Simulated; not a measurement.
Level of theory: DFT PBE, scalar-relativistic, plane waves, PAW. Settings: cutoff 420 eV, Γ-centred meshes spaced at most about 0.3 Å⁻¹, and about 0.25 Å⁻¹ or finer for metals (2π included), Gaussian smearing. No spin polarisation.

Each guess is relaxed in cell and atoms at zero pressure, on a coarse mesh first where it starts far from rest and then on a converged one. The steps can't lower the symmetry of the start, but it can rise. Energies are static (0 K, no zero-point motion).

Two unrelaxed guesses for ZrAl3N4:

A.

```
Zr Al N
1.0
     4.71637    0.00000    0.00000
     0.00000    4.71637    0.00000
     0.00000    0.00000    4.71637
Zr Al N
1 3 4
Direct
  0.00000 0.00000 0.00000
  0.50000 0.00000 0.50000
  0.50000 0.50000 0.00000
  0.00000 0.50000 0.50000
  0.00000 0.50000 0.00000
  0.50000 0.50000 0.50000
  0.00000 0.00000 0.50000
  0.50000 0.00000 0.00000
```

B.

```
Zr Al N
1.0
     3.33498    0.00000    0.00000
     0.00000    3.33498    0.00000
     0.00000    0.00000    9.43274
Zr Al N
1 3 4
Direct
  0.00000 0.00000 0.00000
  0.50000 0.50000 0.25000
  0.00000 0.00000 0.50000
  0.50000 0.50000 0.75000
  0.00000 0.00000 0.25000
  0.50000 0.50000 0.50000
  0.00000 0.00000 0.75000
  0.50000 0.50000 0.00000
```

Problem. Where do they end, and which end is lower?

Solution. B ends lower, by 129 meV/atom. A: Pm-3m at 13.1 Å³/atom → Pm-3m at 9.9 Å³/atom; B: P4/mmm at 13.1 Å³/atom → P4/mmm at 9.7 Å³/atom. Counting N atoms around Al and Zr (those within 1.25 times the shortest such distance or 1.15 times the sum of covalent radii; a plus sign parts nearer from farther groups; a slash parts the counts of unlike sites), the end of A has Zr 6, Al 6 and the end of B has Zr 6, Al 2+4/6. End of A. Conventional cell: a = 4.289 Å. Around Zr lie 6 N at 2.14 Å and 12 Al at 3.03 Å; around Al lie 6 N at 2.14 Å, 4 Zr at 3.03 Å and 8 Al at 3.03 Å; N on a site of symmetry 4/mmm has 2 Zr at 2.14 Å and 4 Al at 2.14 Å; 1 more site not described. End of B. Conventional cell: a = 3.031 Å, c = 8.488 Å. Around Zr lie 4 N at 2.14 Å, 2 N at 2.29 Å, 4 Zr at 3.03 Å and 8 Al at 3.12 Å; Al on a site of symmetry 4mm is surrounded by 1 N at 1.98 Å, 4 N at 2.14 Å, 1 N at 2.26 Å, 8 Al at 2.92–3.03 Å and 4 Zr at 3.12 Å; N on a site of symmetry 4mm has 1 Al at 1.95 Å, 4 Al at 2.14 Å and 1 Zr at 2.29 Å; 3 more sites not described.

Ends held by symmetry can be saddle points. A magnetic state wasn't ruled out in cells without spin, among them P4/mmm, Pm-3m.
